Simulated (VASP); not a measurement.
Set up this calculation in VASP 6.6.1, as the native input.

* Task: band structure
* Functional: PBEsol
* Potentials or basis: VASP PAW PBE potentials, release 64 (In_d, Ga_d, As)
* Cutoff: 520 eV
* k mesh: 5 × 5 × 4
* Occupations: gaussian, width 0.02 eV
* Spin: no spin polarisation
* Further INCAR settings: ALGO = Fast; EDIFF = 1e-07

InGaAs2:

```
In Ga As
1.0
    -2.96433   -5.92865    2.96433
     2.96433    2.96433    5.92865
    -5.92865    5.92865    0.00000
In Ga As
4 4 8
Direct
  0.00000 0.00000 0.00000
  0.00000 0.00000 0.50000
  0.50000 0.25000 0.37500
  0.50000 0.25000 0.87500
  0.00000 0.50000 0.25000
  0.50000 0.75000 0.12500
  0.00000 0.50000 0.75000
  0.50000 0.75000 0.62500
  0.12500 0.18750 0.28125
  0.62500 0.43750 0.15625
  0.12500 0.68750 0.03125
  0.12500 0.18750 0.78125
  0.62500 0.43750 0.65625
  0.12500 0.68750 0.53125
  0.62500 0.93750 0.40625
  0.62500 0.93750 0.90625
```

The cell comes from a database or a generator and needn't be the stable form of this composition.

These files were run (other wordings do the same):

POSCAR

```
InGaAs2
1.0
   -2.9643263600     -5.9286527100      2.9643263600
    2.9643263600      2.9643263600      5.9286527100
   -5.9286527100      5.9286527100      0.0000000000
In Ga As
4 4 8
Direct
    0.0000000000      0.0000000000      0.0000000000
    0.0000000000      0.0000000000      0.5000000000
    0.5000000000      0.2500000000      0.3750000000
    0.5000000000      0.2500000000      0.8750000000
    0.0000000000      0.5000000000      0.2500000000
    0.5000000000      0.7500000000      0.1250000000
    0.0000000000      0.5000000000      0.7500000000
    0.5000000000      0.7500000000      0.6250000000
    0.1250000000      0.1875000000      0.2812500000
    0.6250000000      0.4375000000      0.1562500000
    0.1250000000      0.6875000000      0.0312500000
    0.1250000000      0.1875000000      0.7812500000
    0.6250000000      0.4375000000      0.6562500000
    0.1250000000      0.6875000000      0.5312500000
    0.6250000000      0.9375000000      0.4062500000
    0.6250000000      0.9375000000      0.9062500000
```

INCAR.step1

```
PREC = Accurate ; ENCUT = 520
EDIFF = 1E-7 ; ISMEAR = 0
SIGMA = 0.02 ; LREAL = False
LASPH = True ; NELM = 60
ALGO = Fast ; ISIF = 2
LWAVE = False ; LCHARG = True
GGA = PS ; KPAR = 8
```

KPOINTS.step1

```
Automatic mesh
0
Gamma
  5 5 4
```

INCAR.step2

```
PREC = Accurate ; ENCUT = 520
EDIFF = 1E-7 ; ISMEAR = 0
SIGMA = 0.05 ; LREAL = False
LASPH = True ; NELM = 60
ALGO = Fast ; ISIF = 2
LWAVE = False ; LCHARG = False
GGA = PS ; ICHARG = 11
KPAR = 8
```

KPOINTS.step2

```
path XGY,LGZ,NGM,RG
15
line-mode
reciprocal
 0.0000000000  0.0000000000 -0.5000000000  X
 0.0000000000  0.0000000000  0.0000000000  G

 0.0000000000  0.0000000000  0.0000000000  G
 0.0000000000  0.5000000000  0.0000000000  Y

 0.0000000000  0.5000000000 -0.5000000000  L
 0.0000000000  0.0000000000  0.0000000000  G

 0.0000000000  0.0000000000  0.0000000000  G
 0.5000000000 -0.5000000000  0.0000000000  Z

 0.5000000000 -0.5000000000 -0.5000000000  N
 0.0000000000  0.0000000000  0.0000000000  G

 0.0000000000  0.0000000000  0.0000000000  G
 0.5000000000  0.0000000000  0.0000000000  M

 0.5000000000  0.0000000000 -0.5000000000  R
 0.0000000000  0.0000000000  0.0000000000  G
```

Potentials or basis: VASP PAW PBE potentials, release 64 (In_d, Ga_d, As).

Command:

```bash
$ cat potpaw_PBE.64/In_d/POTCAR potpaw_PBE.64/Ga_d/POTCAR potpaw_PBE.64/As/POTCAR > POTCAR
$ cp INCAR.step1 INCAR
$ cp KPOINTS.step1 KPOINTS
$ mpirun -np 8 vasp_std > vasp.out
$ cp INCAR.step2 INCAR
$ cp KPOINTS.step2 KPOINTS
$ mpirun -np 8 vasp_std > vasp.out
```

It gave:

```
Band gap along the path : none (metal or under the smearing width)
```

Caveat: the log is that of the step along the path at fixed density, whose energy, stress, charges and moments have no meaning; spin-orbit coupling is left out, which moves the levels of the heavy elements.

Run time: 28 min on 8 MPI ranks on Intel(R) Xeon(R) 6975P-C (Granite Rapids) (shared host), peak memory 2.4 GiB a rank.
